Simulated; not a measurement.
Sn started on a K site next to Sn started on a K site in rocksalt KF, 64 atoms, charge 0

Level of theory: DFT, PBEsol, PAW, plane waves.

Command:

```sh
dft run in.yaml --threads 8 --pin off --max-ram 118750MiB --runs-dir r --events-out ev --progress --plain --backend cuda --devices 0,
```

The input less its lattice and atoms:

```yaml
crystal:
  symmetry: { detect: false }
kpoints:
  mp_grid: { grid: [1, 1, 1], shift: [0.25, 0.25, 0.25] }
hamiltonian:
  xc: pbesol
scf:
  occupations: { method: fermi_dirac, width: 0.01 }
relax:
  f_tol: 0.03
  max_steps: 80
  escape_saddle: false
  adjacent_minimum: "off"
output:
  forces: true
  eigenvalues: true
  populations: true
```

Start:

```
F K Sn
1.0
    10.61193    0.00000    0.00000
     0.00000   10.61193    0.00000
     0.00000    0.00000   10.61193
F K Sn
32 30 2
Direct
  0.24852 0.99979 0.00025
  0.25124 0.99940 0.49686
  0.25009 0.50314 0.00356
  0.24954 0.49784 0.50077
  0.74847 0.00018 0.00215
  0.75059 0.00018 0.50029
  0.74776 0.49939 0.00080
  0.74991 0.49909 0.50125
  0.00024 0.25037 0.99708
  0.00028 0.25384 0.50300
  0.00336 0.74823 0.00371
  0.00086 0.74706 0.49916
  0.50062 0.24866 0.00003
  0.50187 0.25077 0.50160
  0.49897 0.74887 0.00379
  0.49988 0.75031 0.49726
  0.99763 0.00177 0.25184
  0.99884 0.00261 0.74715
  0.99658 0.50167 0.25297
  0.99826 0.50097 0.75164
  0.49867 0.99772 0.24855
  0.49997 0.99999 0.74527
  0.49752 0.49894 0.25116
  0.49645 0.50096 0.75143
  0.24523 0.25166 0.25134
  0.25254 0.25072 0.74959
  0.25230 0.74935 0.25178
  0.25246 0.75198 0.74827
  0.74831 0.24849 0.24951
  0.75005 0.25100 0.75095
  0.75006 0.75274 0.24811
  0.75420 0.74890 0.75005
  0.99929 0.00318 0.99900
  0.99872 0.00148 0.50141
  0.99572 0.49908 0.99833
  0.00137 0.49947 0.50042
  0.50212 0.00110 0.00311
  0.50109 0.00020 0.49855
  0.49902 0.50090 0.99576
  0.25078 0.24471 0.99746
  0.25278 0.75191 0.99937
  0.24919 0.75126 0.49842
  0.74944 0.24983 0.99736
  0.75075 0.24783 0.50142
  0.74797 0.74804 0.00145
  0.74994 0.75165 0.50019
  0.25099 0.99969 0.24715
  0.25011 0.00173 0.75132
  0.25185 0.49984 0.24987
  0.25093 0.50216 0.75136
  0.74928 0.00087 0.24816
  0.74627 0.00290 0.74725
  0.75223 0.50023 0.24991
  0.74722 0.49996 0.74930
  0.99988 0.24760 0.24895
  0.99863 0.24771 0.75241
  0.99574 0.75053 0.25186
  0.99724 0.75139 0.75208
  0.50061 0.25127 0.24753
  0.50049 0.25364 0.75401
  0.49700 0.74938 0.25275
  0.49969 0.75019 0.75072
  0.49951 0.49925 0.50048
  0.24949 0.24804 0.50124
```

Steps:

| step | energy less the first (eV) | largest force component (eV/Å) |
| --- | --- | --- |
| start | 0.000 | 0.611 |
| 1 | -0.865 | 0.680 |
| 2 | -1.253 | 0.233 |
| 3 | -1.451 | 0.161 |
| 4 | -1.500 | 0.099 |
| 5 | -1.507 | 0.076 |
| 6 | -1.519 | 0.200 |
| 7 | -1.552 | 0.175 |
| 8 | -1.570 | 0.085 |
| 9 | -1.580 | 0.047 |
| 10 | -1.587 | 0.046 |
| 11 | -1.593 | 0.030 |
| 12 | -1.595 | 0.041 |
| 13 | -1.596 | 0.038 |
| 14 | -1.597 | 0.032 |
| 15 | -1.597 | 0.014 |

A structure on the way, about -1.25 eV from the start:

```xyz
64
Lattice="10.6119 0.0000 0.0000 0.0000 10.6119 0.0000 0.0000 0.0000 10.6119" Properties=species:S:1:pos:R:3 pbc="T T T"
F     2.6467    0.0215   10.6047
F     2.7270   10.5748    5.2826
F     2.6632    5.2947    0.0082
F     2.4282    5.5091    5.3307
F     7.9498    0.0035   10.6071
F     7.9775   10.5984    5.3101
F     7.9268    5.2992    0.0016
F     7.9997    5.2346    5.3075
F     0.0137    2.6482   10.6017
F    10.5470    2.7329    5.3125
F     0.0074    7.9627    0.0131
F    10.5989    7.9709    5.3137
F     5.2926    2.6535   10.6116
F     5.5716    2.4271    5.3339
F     5.3069    7.9473    0.0049
F     5.2487    8.0341    5.2991
F    10.5985    0.0124    2.6417
F    10.5993    0.0113    7.9670
F    10.5841    5.3059    2.6534
F    10.5960    5.3128    7.9863
F     5.2919   10.6081    2.6277
F     5.3045   10.6115    7.9581
F     5.2946    5.2900    2.7462
F     5.2739    5.2984    7.9016
F     2.6335    2.6534    2.7342
F     2.6829    2.6735    7.8878
F     2.6575    7.9674    2.6517
F     2.6673    7.9809    7.9639
F     7.9520    2.6505    2.6352
F     7.9583    2.6575    7.9784
F     7.9565    7.9706    2.6347
F     7.9701    7.9658    7.9773
K    10.5930   10.6014    0.0016
K     0.0289    0.0294    5.3056
K    10.6015    5.3159    0.0058
K    10.5608    5.3384    5.3148
K     5.3203   10.5994    0.0064
K     5.3349   10.5737    5.2926
K     5.2924    5.3168   10.6108
K     2.6474    2.6542   10.6067
K     2.6485    7.9613    0.0092
K     2.6199    8.0043    5.2994
K     7.9615    2.6519    0.0006
K     8.0170    2.6252    5.3035
K     7.9600    7.9583    0.0108
K     7.9349    7.9316    5.3031
K     2.6412   10.5954    2.6576
K     2.6521   10.6083    7.9330
K     2.6256    5.3228    2.6594
K     2.6145    5.3420    7.9660
K     7.9522    0.0012    2.6539
K     7.9409    0.0046    7.9445
K     7.9657    5.3106    2.6727
K     7.9628    5.3175    7.9352
K    10.5970    2.6518    2.6684
K    10.6054    2.6586    7.9465
K    10.6044    7.9613    2.6657
K    10.6068    7.9636    7.9647
K     5.3164    2.6461    2.6668
K     5.3235    2.6443    7.9558
K     5.2997    7.9576    2.6744
K     5.3103    7.9751    7.9390
Sn    5.0447    5.0370    5.2943
Sn    2.8822    2.8958    5.3045
```

End:

```xyz
64
Lattice="10.6119 0.0000 0.0000 0.0000 10.6119 0.0000 0.0000 0.0000 10.6119" Properties=species:S:1:pos:R:3 pbc="T T T"
F     2.6732    0.0616    0.0044
F     2.7271   10.3585    5.3043
F     2.6363    5.3127    0.0068
F     2.1356    5.1901    5.2971
F     7.9673   10.5865    0.0004
F     8.0128   10.5508    5.3046
F     7.8792    5.2749    0.0042
F     7.9557    5.1351    5.2984
F     0.0707    2.6879    0.0014
F    10.6070    2.8477    5.2999
F    10.5960    7.9886    0.0004
F    10.5582    8.0320    5.3046
F     5.3130    2.6469    0.0054
F     5.8279    2.7771    5.2917
F     5.2775    7.8989    0.0078
F     5.2332    8.2283    5.3038
F     0.0294    0.0491    2.6440
F     0.0282    0.0489    7.9678
F    10.5473    5.3549    2.6127
F    10.5477    5.3547    7.9972
F     5.3217   10.6055    2.6374
F     5.3233   10.6092    7.9750
F     5.2027    5.1525    2.8414
F     5.2047    5.1702    7.8690
F     2.7436    2.7996    2.8172
F     2.7419    2.7903    7.8417
F     2.6315    7.9650    2.6387
F     2.6290    7.9657    7.9749
F     8.0141    2.6082    2.6119
F     8.0138    2.6097    7.9954
F     7.9227    7.9135    2.6438
F     7.9246    7.9163    7.9685
K     0.0145    0.0259   10.6110
K     0.1311    0.0725    5.3071
K    10.5447    5.3417   10.6094
K    10.3620    5.4338    5.3090
K     5.3197   10.5582   10.6102
K     5.3159    0.0887    5.3086
K     5.2742    5.2893   10.6062
K     2.6765    2.6708   10.6065
K     2.6321    8.0138   10.6112
K     2.6432    7.8806    5.3085
K     8.0153    2.6219   10.6085
K     8.2065    2.5383    5.3079
K     7.9359    7.9365   10.6113
K     7.8221    7.8948    5.3073
K     2.6689    0.0158    2.7346
K     2.6701    0.0234    7.8773
K     2.5524    5.3841    2.6103
K     2.5645    5.3775    8.0045
K     7.9897   10.5698    2.6696
K     7.9886   10.5709    7.9411
K     7.9123    5.2622    2.6884
K     7.9001    5.2646    7.9212
K     0.0379    2.7001    2.6845
K     0.0450    2.7006    7.9241
K    10.5743    8.0060    2.6693
K    10.5750    8.0056    7.9418
K     5.3940    2.5722    2.6093
K     5.3869    2.5864    8.0031
K     5.2837    7.9471    2.7381
K     5.2830    7.9348    7.8751
Sn    5.1432    4.9196    5.2982
Sn    2.7857    3.0281    5.3002
```

Self-consistency was reached.

Time: 21 s of wall time on one NVIDIA GB300 with 8 processor threads, on a host shared with other runs; peak host memory 1.8 GiB.

(1) How much energy did the relaxation gain, and which atom moved most?

The one k point has no symmetry partners, which can distort the end along one axis.

Results:

(1) 1.60 eV in 15 steps, from a start with small random displacements; atom 4 (F) moved 0.52 Å, the median atom 0.08 Å (drift of the whole cell removed).
